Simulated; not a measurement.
Input

```yaml
crystal:
  lattice:
    - [2.9120805103, 0.0, 0.0]
    - [-1.4560402552, 2.5219356998, 0.0]
    - [0.0, 0.0, 5.168602625]
  atoms:
    - { symbol: Ta, position: [0.3333333333, 0.6666666667, 0.25] }
    - { symbol: Ta, position: [0.6666666667, 0.3333333333, 0.75] }
hamiltonian:
  xc: revpbe
  pseudopotentials:
    kind: paw
    paw:
      Ta: "pseudopotentials/Ta.paw"
basis:
  ecutwfc: 420
  fft_grid_basis: typed
kpoints:
  mp_grid: { grid: [14, 14, 7], shift: [0, 0, 0] }
magnetization:
  spin_polarized: false
scf:
  occupations: { method: fermi_dirac, width: 0.1 }
  lower_state_search: "off"
output:
  stress: true
```

Terminal output

```
Engine: dft, x86_64-unknown-linux-gnu
Pseudopotentials: kind: paw
Pseudopotential: Ta, paw, valence charge 13, recommended cutoff 420 eV (normal) 
Functional definition: revPBE
  parameter kappa = 1.245
  parameter beta = 0.06672455060314922
  exchange = pbe_x(kappa = kappa, mu = beta*pi^2/3)
  correlation = pbe_c(beta = beta)
Crystal: 2 atoms, lattice volume = 37.959 Å³
Basis set: ecut = 420 eV, 725 PW (Γ)
Bands: 17, of which v1, the nominal top of the filled ones, is band 13 counted from 1 (12 counted from 0)
Symmetry: 24 space group operations
Space group: P63/mmc (ITA 194), of the structure as read, at distance tolerance 3.4e-5 Å
k-points: 96 of 1372
Non-local potential: Ta, projectors of the file, l = 0: 3, l = 1: 2, l = 2: 2, l = 3: 1
PAW form: soft (Blöchl's): semilocal exchange-correlation on the pseudo side does not see the compensation charge
PAW frozen core: Ta, regenerated for the run's functional, and the local potential with it (the file was generated under x = pbe(κ = 0.804, μ = 0.2195149727645171), c = pbe(β = 0.06672455060314922))
PAW one-centre angular grid: Ta, 590 points (default); XC on 64 Gauss nodes
Initial density: superposition of atomic densities (neutral atoms: chi_scale 0, normalization atom), corrected by the library's trained network
Initial wavefunctions: pseudopotential atomic-orbital guess
Functional: x = revpbe(κ = 1.245, μ = 0.2195149727645171), c = pbe(β = 0.06672455060314922)
SCF iter   1: F=—  HF=-19881.866209 eV  |F-HF|=—  |Δ(HF+E_count)|=         —  Δρ=5.77e-3  dr2=8.08e-3  ethr=1.77e-3  ⟨swp⟩=5.1  Hψ=7242  notcnv=0
SCF iter   2: F=—  HF=-19881.865642 eV  |F-HF|=—  |Δ(HF+E_count)|=   5.67e-4  Δρ=3.54e-3  dr2=3.52e-3  ethr=3.11e-5  ⟨swp⟩=1.6  Hψ=2573  notcnv=0
SCF iter   3: F=—  HF=-19881.865036 eV  |F-HF|=—  |Δ(HF+E_count)|=   6.06e-4  Δρ=4.67e-4  dr2=4.19e-5  ethr=1.36e-5  ⟨swp⟩=2.0  Hψ=2108  notcnv=0
SCF iter   4: F=—  HF=-19881.865033 eV  |F-HF|=—  |Δ(HF+E_count)|=   3.14e-6  Δρ=1.03e-4  dr2=3.03e-6  ethr=1.61e-7  ⟨swp⟩=2.3  Hψ=2773  notcnv=0
iter 5 did not close the SCF: its close was put off for the readings that it lacked (scf_convergence_deferred on its scf_iter line)
SCF iter   5: F=-19881.865033 eV  HF=-19881.865033 eV  |F-HF|=1.22e-8  |Δ(HF+E_count)|=   7.46e-8  Δρ=2.46e-5  dr2=9.46e-8  ethr=1.16e-8  ⟨swp⟩=2.0  Hψ=2086  notcnv=0
SCF iter   6: F=-19881.865033 eV  HF=-19881.865033 eV  |F-HF|=9.17e-10  |Δ(HF+E_count)|=   2.45e-8  Δρ=4.33e-6  dr2=3.79e-9  ethr=3.64e-10  ⟨swp⟩=2.1  Hψ=5962  notcnv=0
SCF 1 converged in 6 iterations: F = -19881.865033 eV  dr2 = 3.79e-9
SCF converged after 6 iterations
Free energy (F): -19881.865033 eV
Harris-Foulkes:  -19881.865033 eV  (|F-HF|=9.17e-10)
Internal energy: -19881.779266 eV  (E = F + TS)
E sigma→0 (E₀):  -19881.822149 eV
Entropy (-TS):   -0.085767 eV (-42.883 meV/atom)
Fermi energy:    18.036316 eV
--- Per-component energies (eV) ---
  E_band       = -233.235472
  E_kinetic    = 729.775650
  E_local      = -1160.727172  (includes V_loc(G=0)·N_el)
  E_nonlocal   = 27.670443
  E_hartree    = 400.340625
  E_xc         = -436.424923
  E_vxc        = -406.639861  (∫ρ·V_xc dr)
  E_paw        = -16810.181526  (= ΣΔE_a)
  E_vpaw       = -223.994543  (= ΣTr[D̂ρ^β])
  E_aug_tail   = 0.000326  (compensation charges beyond the density's cutoff)
  E_ewald      = -2632.194146
  E_core_change = -0.038542  (= ΣΔE_core)
  E_smearing   = -0.085767  (= −TS)
  E_closure    = -0.000000  (closes the sum)
  Σ components = -19881.865033   (vs F -19881.865033, Δ=0.00e0)
--- Stress (GPa, compression-positive) ---
        0.454299      -0.000000       0.000000
       -0.000000       0.454299       0.000000
        0.000000       0.000000      -0.274435
  P = ⅓ Tr σ = 0.2114 GPa (2.114 kbar)
```

Timing: the revPBE equation of state behind this (2 atoms in its input) took 0.87 s on 2 threads (processor not recorded). The program was a development build.
